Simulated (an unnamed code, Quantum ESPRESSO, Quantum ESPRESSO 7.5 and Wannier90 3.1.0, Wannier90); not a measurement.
## Ballistic channels from Wannier functions: straight chain of alternating Zn and O, spacing 1.75 Å

Wanted: localised orbitals and the quantum conductance of this wire: straight chain of alternating Zn and O, spacing 1.75 Å.

Method: plane-wave DFT, PBE, GBRV ultrasoft pseudopotentials (cross-check by the unnamed code with PAW datasets), in Quantum ESPRESSO 7.5 and Wannier90 3.1.0.

### 1. The structure

The cell holds 2 atoms: 1 Zn and 1 O. Its edges and angles: a = 8.000 Å, b = 8.000 Å, c = 3.498 Å, α = 90.0°, β = 90.0°, γ = 90.0°. Vacuum lies along a and b. The structure's axis is c.

### 2. Ground state

Input file scf.in:

```
&control
  prefix = 'scf'
  outdir = './out'
  pseudo_dir = './pseudo'
  calculation = 'scf'
  tprnfor = .true.
/
&system
  ibrav = 0
  nat = 2
  ntyp = 2
  ecutwfc = 34
  ecutrho = 170
  occupations = 'smearing'
  smearing = 'mv'
  degauss = 0.005
/
&electrons
  conv_thr = 1e-07
  mixing_beta = 0.4
  electron_maxstep = 120
  mixing_mode = 'local-TF'
/
ATOMIC_SPECIES
  Zn  65.3800  zn_pbe_v1.uspp.F.UPF
  O   15.9990  o_pbe_v1.2.uspp.F.UPF
CELL_PARAMETERS angstrom
  8.00000000000000 0.00000000000000 0.00000000000000
  0.00000000000000 8.00000000000000 0.00000000000000
  0.00000000000000 0.00000000000000 3.49780000000000
ATOMIC_POSITIONS crystal
  Zn  0.000000000000 0.000000000000 0.000000000000
  O   0.000000000000 0.000000000000 0.500000000000
K_POINTS automatic
  1 1 20 0 0 0
```

Launch:

```bash
$ OMP_NUM_THREADS=1 mpirun -n 4 pw.x -nk 1 -in scf.in > scf.out
```

What it wrote:

```text
Program PWSCF v.7.5 starts
[citation notice left out]

     Parallel version (MPI & OpenMP), running on       4 processor cores
     Number of MPI processes:                 4
     Threads/MPI process:                     1

     MPI processes distributed on     1 nodes
[...]
Current dimensions of program PWSCF are:
     Max number of different atomic species (ntypx) = 10
     Max number of k-points (npk) =  40000
     Max angular momentum in pseudopotentials (lmaxx) =  4
     Message from routine setup:
     using ibrav=0 with symmetry is DISCOURAGED, use correct ibrav instead

     R & G space division:  proc/nbgrp/npool/nimage =       4
     Subspace diagonalization in iterative solution of the eigenvalue problem:
     a serial algorithm will be used

     Parallelization info
     --------------------
     sticks:   dense  smooth     PW     G-vecs:    dense   smooth      PW
     Min         772     617    180                14145    10133    1604
     Max         774     618    182                14146    10134    1605
     Sum        3093    2469    725                56583    40533    6417

     Using Slab Decomposition

     bravais-lattice index     =            0
     lattice parameter (alat)  =      15.1178  a.u.
     unit-cell volume          =    1510.6768 (a.u.)^3
     number of atoms/cell      =            2
     number of atomic types    =            2
     number of electrons       =        26.00
     number of Kohn-Sham states=           17
     kinetic-energy cutoff     =      34.0000  Ry
     charge density cutoff     =     170.0000  Ry
     scf convergence threshold =      1.0E-07
     mixing beta               =       0.4000
     number of iterations used =            8  local-TF  mixing
     Exchange-correlation= SLA  PW   PBE  PBE
                           (   1   4   3   4   0   0   0)

     celldm(1)=  15.117809  celldm(2)=   0.000000  celldm(3)=   0.000000
     celldm(4)=   0.000000  celldm(5)=   0.000000  celldm(6)=   0.000000

     crystal axes: (cart. coord. in units of alat)
               a(1) = (   1.000000   0.000000   0.000000 )
               a(2) = (   0.000000   1.000000   0.000000 )
               a(3) = (   0.000000   0.000000   0.437225 )

     reciprocal axes: (cart. coord. in units 2 pi/alat)
               b(1) = (  1.000000  0.000000  0.000000 )
               b(2) = (  0.000000  1.000000  0.000000 )
               b(3) = (  0.000000  0.000000  2.287152 )

     PseudoPot. # 1 for Zn read from file:
     ./pseudo/zn_pbe_v1.uspp.F.UPF
     Pseudo is Ultrasoft, Zval = 20.0
     Generated by new atomic code, or converted to UPF format
     Using radial grid of  943 points,  6 beta functions with:
                l(1) =   0
                l(2) =   0
                l(3) =   1
                l(4) =   1
                l(5) =   2
                l(6) =   2
     Q(r) pseudized with  8 coefficients,  rinner =    1.100   1.100   1.100
                                                       1.100   1.100

     PseudoPot. # 2 for O  read from file:
     ./pseudo/o_pbe_v1.2.uspp.F.UPF
     Pseudo is Ultrasoft + core correction, Zval =  6.0
     Generated by new atomic code, or converted to UPF format
     Using radial grid of  737 points,  5 beta functions with:
                l(1) =   0
                l(2) =   0
                l(3) =   1
                l(4) =   1
                l(5) =   2
     Q(r) pseudized with  8 coefficients,  rinner =    0.900   0.900   0.900
                                                       0.900   0.900

     atomic species   valence    mass     pseudopotential
     Zn               20.00    65.38000     Zn( 1.00)
     O                 6.00    15.99900     O ( 1.00)

     16 Sym. Ops., with inversion, found

   Cartesian axes

     site n.     atom                  positions (alat units)
         1        Zn     tau(   1) = (   0.0000000   0.0000000   0.0000000  )
         2        O      tau(   2) = (   0.0000000   0.0000000   0.2186125  )

     number of k points=    11  Marzari-Vanderbilt smearing, width (Ry)=  0.0050
                       cart. coord. in units 2pi/alat
        k(    1) = (   0.0000000   0.0000000   0.0000000), wk =   0.1000000
        k(    2) = (   0.0000000   0.0000000   0.1143576), wk =   0.2000000
        k(    3) = (   0.0000000   0.0000000   0.2287152), wk =   0.2000000
        k(    4) = (   0.0000000   0.0000000   0.3430728), wk =   0.2000000
        k(    5) = (   0.0000000   0.0000000   0.4574304), wk =   0.2000000
        k(    6) = (   0.0000000   0.0000000   0.5717880), wk =   0.2000000
        k(    7) = (   0.0000000   0.0000000   0.6861456), wk =   0.2000000
        k(    8) = (   0.0000000   0.0000000   0.8005032), wk =   0.2000000
        k(    9) = (   0.0000000   0.0000000   0.9148608), wk =   0.2000000
        k(   10) = (   0.0000000   0.0000000   1.0292184), wk =   0.2000000
        k(   11) = (   0.0000000   0.0000000  -1.1435760), wk =   0.1000000

     Dense  grid:    56583 G-vectors     FFT dimensions: (  64,  64,  27)

     Smooth grid:    40533 G-vectors     FFT dimensions: (  60,  60,  25)

     Estimated max dynamical RAM per process >      55.35 MB

     Estimated total dynamical RAM >     221.42 MB

     Check: negative core charge=   -0.000001

     Initial potential from superposition of free atoms

     starting charge      25.9999, renormalised to      26.0000

     negative rho (up, down):  2.814E-04 0.000E+00
     Starting wfcs are   17 randomized atomic wfcs

     total cpu time spent up to now is        0.9 secs

     per-process dynamical memory:    20.3 Mb

     Self-consistent Calculation

     iteration #  1     ecut=    34.00 Ry     beta= 0.40
     Davidson diagonalization with overlap
     ethr =  1.00E-02,  avg # of iterations =  5.1

     total cpu time spent up to now is        1.4 secs

     total energy              =    -493.82515717 Ry
     estimated scf accuracy    <       0.74879096 Ry

     iteration #  2     ecut=    34.00 Ry     beta= 0.40
[...]
total energy              =    -493.77648162 Ry
     estimated scf accuracy    <       0.21608956 Ry

     iteration #  3     ecut=    34.00 Ry     beta= 0.40
[...]
total energy              =    -493.80252299 Ry
     estimated scf accuracy    <       0.02322369 Ry

     iteration #  4     ecut=    34.00 Ry     beta= 0.40
[...]
total energy              =    -493.80041822 Ry
     estimated scf accuracy    <       0.01249849 Ry

     iteration #  5     ecut=    34.00 Ry     beta= 0.40
[...]
negative rho (up, down):  1.269E-08 0.000E+00

[...]
total energy              =    -493.80242926 Ry
     estimated scf accuracy    <       0.00064482 Ry

     iteration #  6     ecut=    34.00 Ry     beta= 0.40
[...]
negative rho (up, down):  8.100E-06 0.000E+00

[...]
total energy              =    -493.80255044 Ry
     estimated scf accuracy    <       0.00026565 Ry

     iteration #  7     ecut=    34.00 Ry     beta= 0.40
[...]
negative rho (up, down):  6.917E-04 0.000E+00

[...]
total energy              =    -493.80256201 Ry
     estimated scf accuracy    <       0.00033636 Ry

     iteration #  8     ecut=    34.00 Ry     beta= 0.40
[...]
negative rho (up, down):  7.354E-04 0.000E+00

[...]
total energy              =    -493.80259179 Ry
     estimated scf accuracy    <       0.00007478 Ry

     iteration #  9     ecut=    34.00 Ry     beta= 0.40
[...]
negative rho (up, down):  7.368E-04 0.000E+00

[...]
total energy              =    -493.80257275 Ry
     estimated scf accuracy    <       0.00006097 Ry

     iteration # 10     ecut=    34.00 Ry     beta= 0.40
[...]
negative rho (up, down):  6.893E-04 0.000E+00

[...]
total energy              =    -493.80257979 Ry
     estimated scf accuracy    <       0.00000200 Ry

     iteration # 11     ecut=    34.00 Ry     beta= 0.40
[...]
negative rho (up, down):  6.704E-04 0.000E+00

[...]
total energy              =    -493.80258004 Ry
     estimated scf accuracy    <       0.00000012 Ry

     iteration # 12     ecut=    34.00 Ry     beta= 0.40
[...]
negative rho (up, down):  6.741E-04 0.000E+00

[...]
End of self-consistent calculation

          k = 0.0000 0.0000 0.0000 (  5057 PWs)   bands (ev):

  -128.7388 -82.9249 -82.9249 -82.8482 -21.0401  -9.6175  -9.6173  -9.5763
    -9.5763  -9.0151  -7.3177  -5.6322  -5.6322  -1.6145   1.4405   1.7244
     1.7244

          k = 0.0000 0.0000 0.1144 (  5037 PWs)   bands (ev):

  -128.7387 -82.9245 -82.9245 -82.8478 -21.0258  -9.6172  -9.6167  -9.5911
    -9.5911  -9.1162  -7.2998  -5.5978  -5.5978  -1.5219   1.4828   1.7351
     1.7351

          k = 0.0000 0.0000 0.2287 (  5025 PWs)   bands (ev):

  -128.7387 -82.9244 -82.9244 -82.8474 -20.9834  -9.6342  -9.6342  -9.6162
    -9.6161  -9.3892  -7.2574  -5.4985  -5.4985  -1.2619   1.6098   1.7647
     1.7647

          k = 0.0000 0.0000 0.3431 (  5032 PWs)   bands (ev):

  -128.7387 -82.9244 -82.9244 -82.8477 -20.9159  -9.7750  -9.6990  -9.6990
    -9.6151  -9.6151  -7.2097  -5.3440  -5.3440  -0.8789   1.8071   1.8071
     1.8213

          k = 0.0000 0.0000 0.4574 (  5036 PWs)   bands (ev):

  -128.7388 -82.9243 -82.9243 -82.8481 -20.8281 -10.2146  -9.7759  -9.7759
    -9.6137  -9.6136  -7.1661  -5.1486  -5.1486  -0.4226   1.8514   1.8514
     2.1141

          k = 0.0000 0.0000 0.5718 (  5044 PWs)   bands (ev):

  -128.7388 -82.9246 -82.9246 -82.8475 -20.7266 -10.6602  -9.8560  -9.8560
    -9.6124  -9.6124  -7.1285  -4.9296  -4.9296   0.0686   1.8844   1.8844
     2.4781

[...]
the Fermi energy is    -2.0230 ev

!    total energy              =    -493.80258006 Ry
     estimated scf accuracy    <       0.00000001 Ry
     smearing contrib. (-TS)   =      -0.00000000 Ry
     internal energy E=F+TS    =    -493.80258006 Ry

     The total energy is F=E-TS. E is the sum of the following terms:
     one-electron contribution =    -840.97105775 Ry
     hartree contribution      =     418.45760490 Ry
     xc contribution           =     -49.40697118 Ry
     ewald contribution        =     -21.88215603 Ry

     convergence has been achieved in  12 iterations

     negative rho (up, down):  6.741E-04 0.000E+00

     Forces acting on atoms (cartesian axes, Ry/au):

     atom    1 type  1   force =     0.00000000    0.00000000    0.00000000
     atom    2 type  2   force =     0.00000000    0.00000000    0.00000000

     Total force =     0.000000     Total SCF correction =     0.000000

[...]
=------------------------------------------------------------------------------=
   JOB DONE.
=------------------------------------------------------------------------------=
```

Elapsed: 7 s, on 4 MPI ranks of Intel Xeon Platinum 8488C (Sapphire Rapids), shared host; peak memory 0.35 GiB.

This step gave:

| Item | Value |
| --- | --- |
| free energy | -6718.5264 eV |
| Fermi energy | -2.023 eV |

The program's own clock; routines nest. Time by routine:

```csv
routine,wall time (s),calls
PWSCF,6.24,1
electrons,5.18,1
c_bands,2.57,12
cegterg,2.42,132
h_psi,1.97,499
fftw,1.96,13188
vloc_psi,1.81,499
sum_band,1.25,12
init_run,0.79,1
newd,0.73,13
mix_rho,0.6,12
ffts,0.58,1378
potinit,0.3,1
interpolate,0.29,13
```

The run needed 12 iterations to bring the estimated error under 1e-07 Ry.

### 3. Full uniform mesh without symmetry

Wannier90 needs the states on a whole uniform mesh, listed point by point, without symmetry.

nscf.in is the input of step 2 with these lines changed:

```diff
@@ -1,7 +1,6 @@
 &control
-  prefix = 'scf'
+  prefix = 'nscf'
   outdir = './out'
   pseudo_dir = './pseudo'
-  calculation = 'scf'
-  tprnfor = .true.
+  calculation = 'nscf'
 /
@@ -16,5 +15,8 @@
   degauss = 0.005
+  nosym = .true.
+  noinv = .true.
+  nbnd = 46
 /
 &electrons
-  conv_thr = 1e-07
+  conv_thr = 1e-08
   mixing_beta = 0.4
@@ -22,2 +24,3 @@
   mixing_mode = 'local-TF'
+  diago_full_acc = .true.
 /
@@ -33,3 +36,13 @@
   O   0.000000000000 0.000000000000 0.500000000000
-K_POINTS automatic
-  1 1 20 0 0 0
+K_POINTS crystal
+10
+  0.0000000000 0.0000000000 0.0000000000 0.1
+  0.0000000000 0.0000000000 0.1000000000 0.1
+  0.0000000000 0.0000000000 0.2000000000 0.1
+  0.0000000000 0.0000000000 0.3000000000 0.1
+  0.0000000000 0.0000000000 0.4000000000 0.1
+  0.0000000000 0.0000000000 0.5000000000 0.1
+  0.0000000000 0.0000000000 0.6000000000 0.1
+  0.0000000000 0.0000000000 0.7000000000 0.1
+  0.0000000000 0.0000000000 0.8000000000 0.1
+  0.0000000000 0.0000000000 0.9000000000 0.1
```

Launch:

```bash
$ cp -r out/scf.save out/nscf.save
$ cp out/scf.xml out/nscf.xml
$ OMP_NUM_THREADS=1 mpirun -n 4 pw.x -nk 1 -in nscf.in > nscf.out
```

What it wrote:

```text
[banner, memory and clock lines left out]
Program PWSCF v.7.5 starts
[citation notice left out]

[...]
bravais-lattice index     =            0
     lattice parameter (alat)  =      15.1178  a.u.
     unit-cell volume          =    1510.6768 (a.u.)^3
     number of atoms/cell      =            2
     number of atomic types    =            2
     number of electrons       =        26.00
     number of Kohn-Sham states=           46
     kinetic-energy cutoff     =      34.0000  Ry
     charge density cutoff     =     170.0000  Ry
     Exchange-correlation= SLA  PW   PBE  PBE
                           (   1   4   3   4   0   0   0)

[...]
PseudoPot. # 1 for Zn read from file:
     ./pseudo/zn_pbe_v1.uspp.F.UPF
     Pseudo is Ultrasoft, Zval = 20.0
     Generated by new atomic code, or converted to UPF format
     Using radial grid of  943 points,  6 beta functions with:
                l(1) =   0
                l(2) =   0
                l(3) =   1
                l(4) =   1
                l(5) =   2
                l(6) =   2
     Q(r) pseudized with  8 coefficients,  rinner =    1.100   1.100   1.100
                                                       1.100   1.100

     PseudoPot. # 2 for O  read from file:
     ./pseudo/o_pbe_v1.2.uspp.F.UPF
     Pseudo is Ultrasoft + core correction, Zval =  6.0
     Generated by new atomic code, or converted to UPF format
     Using radial grid of  737 points,  5 beta functions with:
                l(1) =   0
                l(2) =   0
                l(3) =   1
                l(4) =   1
                l(5) =   2
     Q(r) pseudized with  8 coefficients,  rinner =    0.900   0.900   0.900
                                                       0.900   0.900

     atomic species   valence    mass     pseudopotential
     Zn               20.00    65.38000     Zn( 1.00)
     O                 6.00    15.99900     O ( 1.00)

     No symmetry found

[...]
number of k points=    10  Marzari-Vanderbilt smearing, width (Ry)=  0.0050
[...]
Dense  grid:    56583 G-vectors     FFT dimensions: (  64,  64,  27)

     Smooth grid:    40533 G-vectors     FFT dimensions: (  60,  60,  25)

     Check: negative core charge=   -0.000001

     The potential is recalculated from file :
     ./out/nscf.save/charge-density

     negative rho (up, down):  6.741E-04 0.000E+00
     Starting wfcs are   17 randomized atomic wfcs +   29 random wfcs

     Band Structure Calculation
     Davidson diagonalization with overlap
     c_bands:  1 eigenvalues not converged

     ethr =  3.85E-11,  avg # of iterations = 43.4

     End of band structure calculation

          k = 0.0000 0.0000 0.0000 (  5057 PWs)   bands (ev):

  -128.7360 -82.9222 -82.9222 -82.8454 -21.0390  -9.6151  -9.6149  -9.5739
    -9.5739  -9.0128  -7.3165  -5.6313  -5.6313  -1.6138   1.4404   1.7247
     1.7247   2.3935   4.0422   4.3679   4.3679   4.4167   7.7794   7.7794
     8.0374   8.0500  10.2875  10.4348  10.4348  10.7748  11.3722  11.6636
    11.6773  11.6773  11.7154  12.6107  12.6107  12.7519  14.1313  14.1313
    14.2978  14.6442  14.6503  15.3665  16.2241  16.2350

          k = 0.0000 0.0000 0.2287 (  5025 PWs)   bands (ev):

  -128.7359 -82.9217 -82.9217 -82.8446 -20.9822  -9.6318  -9.6318  -9.6138
    -9.6137  -9.3870  -7.2561  -5.4975  -5.4975  -1.2611   1.6097   1.7650
     1.7650   2.5156   4.1630   4.4386   4.4386   4.5475   7.6644   7.6644
     8.0155   8.1682   9.9342  10.3402  10.3402  10.4052  11.1118  11.6501
    11.6501  11.7865  11.8361  11.9707  11.9707  12.3185  12.4845  13.9097
    14.1950  14.1950  14.4035  15.4360  15.5891  15.5891

[...]
the Fermi energy is    -3.6626 ev
     (compare with:    -2.0230 eV, computed in scf)

[...]
```

The job ended after 7.4 s (4 MPI ranks; peak memory 0.25 GiB; 29 s of CPU time).

Numbers from this step:

```
Fermi energy : -3.663 eV
```

The program's own clock; routines nest. Time by routine:

```csv
routine,wall time (s),calls
PWSCF,6.7,1
electrons,5.88,1
c_bands,5.88,1
cegterg,5.63,26
h_psi,3.35,470
vloc_psi,3.11,470
fftw,2.84,17764
cdiaghg,0.83,444
init_run,0.63,1
potinit,0.3,1
ffts,0.29,1
interpolate,0.29,1
hinit0,0.25,1
fft,0.22,13
```

### 4. Neighbour list from wannier90 -pp, with num_wann = 8

A first try, with customary settings: the .win file sets projections and windows, and states in the frozen window are kept exactly.

Input file wan_try.win:

```
num_wann = 8
num_bands = 46
num_iter = 200
num_print_cycles = 20
conv_tol = 1e-8
conv_window = 5
guiding_centres = true
dis_num_iter = 1500
dis_conv_tol = 1e-8
dis_win_min = -13.0230
dis_win_max = 6.9770
dis_froz_max = -0.5230
search_shells = 120
fermi_energy = -2.0230

transport = true
transport_mode = bulk
one_dim_axis = z
dist_cutoff = 17.39
dist_cutoff_mode = one_dim
tran_win_min = -4.0
tran_win_max = 2.0
tran_energy_step = 0.02

bands_plot = true
bands_num_points = 96
begin kpoint_path
G 0.0 0.0 0.0 Z 0.0 0.0 0.5
end kpoint_path

begin projections
Zn:s;p
O:s;p
end projections

begin unit_cell_cart
ang
  8.0000000000 0.0000000000 0.0000000000
  0.0000000000 8.0000000000 0.0000000000
  0.0000000000 0.0000000000 3.4978000000
end unit_cell_cart

begin atoms_frac
  Zn 0.0000000000 0.0000000000 0.0000000000
  O  0.0000000000 0.0000000000 0.5000000000
end atoms_frac

mp_grid = 1 1 10
begin kpoints
  0.0 0.0 0.0000000000
  0.0 0.0 0.1000000000
  0.0 0.0 0.2000000000
  0.0 0.0 0.3000000000
  0.0 0.0 0.4000000000
  0.0 0.0 0.5000000000
  0.0 0.0 0.6000000000
  0.0 0.0 0.7000000000
  0.0 0.0 0.8000000000
  0.0 0.0 0.9000000000
end kpoints
```

Launch:

```bash
$ OMP_NUM_THREADS=1 wannier90.x -pp wan_try > wan_try.pp.log
```

### 5. Overlaps and projections

The follow-up step for that run.

Input file wan_try.p2w.in:

```
&inputpp
  prefix = 'nscf'
  outdir = './out'
  seedname = 'wan_try'
  write_mmn = .true.
  write_amn = .true.
  write_unk = .false.
/
```

Launch:

```bash
$ OMP_NUM_THREADS=1 mpirun -n 4 pw2wannier90.x -in wan_try.p2w.in > wan_try.p2w.out
```

Elapsed: 3.2 s, on 4 MPI ranks; peak memory 0.23 GiB.

(Continued in part 2 of 6.)

[Logs are printed without paths, hosts, clocks, repeated set-up lines and the standing remarks that a program may print on its own settings, such as how far it seeks lower states.]

[Hosts, paths, dates, database ids (printed as entryN), source tags and the programs' standing remarks are cut or masked in the printed files.]

[Maps of the electrostatic potential energy from the unnamed code leave out the sawtooth potential of an applied field or a dipole correction, so their vacuum need not be flat; planar profiles and work functions include it.]
